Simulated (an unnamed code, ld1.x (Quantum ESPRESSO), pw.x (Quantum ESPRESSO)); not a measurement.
**Equation-of-state test of one TM potential (zirconium)**

```json
{"Element": "zirconium (Zr)", "Generator": "ld1.x (Quantum ESPRESSO) 7.5", "Type": "norm-conserving Troullier–Martins (Kleinman–Bylander form)", "Functional": "PBE", "Relativity": "scalar-relativistic", "Frozen core": "[Kr]", "Valence charge": "4", "Reference configuration": "4d2 5s1.5 5p0.5", "Partial waves": "5s (bound): rc 2.70 bohr; 5p (bound): rc 2.80 bohr; 4d (bound): rc 1.95 bohr", "Local potential": "the d channel", "Core correction": "Bessel-smoothed model core inside 1.90 bohr"}
```

Atomic tests: cutoffs needed: 30 Ry and 35 Ry (the cutoffs (Ry, on a coarse ladder) from which the occupation-weighted sum of valence levels, in a spherical-Bessel basis at the reference potential, stays within 10 and 1 mRy of its value at 400 Ry); ghost test: ghost states, extra bound levels that the all-electron valence spectrum of the same l lacks: s at -57.9 eV, p at -11.9 eV; a true bound ghost makes a file unfit for plane-wave use (spherical-Bessel basis up to 400 Ry, 20 bohr box); largest excitation error: -65 meV (all-electron minus pseudo) for 4d3 5s1 5p0, out of 7 test configurations.

Crystal test: bcc Zr in pw.x 7.5, no spin, 13³ k-points, Fermi–Dirac smearing 0.01 Ry, cutoffs 50/200 Ry. The reference is all-electron LAPW (unnamed code) with the same functional, mesh and smearing; V0 and B0 come from Birch–Murnaghan fits to the pressures at five volumes. Errors are pseudo minus all-electron; Δ is the rms difference of the E(V) curves that follow from these fits, minima aligned, over ±6 % about the mean V0. Mesh and smearing are coarse, so the numbers serve the comparison and aren't converged zero-temperature values; the lattice is a test structure that the element need not adopt.

All-electron: a0 = 3.582 Å (V0 = 22.98 Å³/atom), B0 = 86.4 GPa.

Problem. How far does the potential miss the all-electron equation of state?

Solution. mean pressure error (GPa): +44.16. The pressure does not cross zero within the volumes sampled, so no fit is given. This is a poor potential for the solid. Note: ghost states, extra bound levels that the all-electron valence spectrum of the same l lacks: s at -57.9 eV, p at -11.9 eV. A true bound ghost makes a file unfit for plane-wave use.

```
V (Å³/atom)  P all-electron (GPa)  P pseudo (GPa)
     21.920                  4.41           50.42
     22.497                  1.91           46.98
     23.074                 -0.34           43.80
     23.651                 -2.37           40.86
     24.228                 -4.19           38.14
```

Problem. At the middle volume, how do free energy and pressure move when the wave cutoff is lowered (ecutrho kept at four times it)?

Solution.

```tsv
cutoff (Ry)	shift of F (meV/atom)	shift of P (GPa)
22	+93.2	-0.85
30	+62.3	+0.62
40	+39.6	-0.01
```

The run at the middle volume (84 k-points, 8 iterations) took about 8.9 s on one core of a shared host (Neoverse-V2, 32 threads, 247 GiB, load 28).
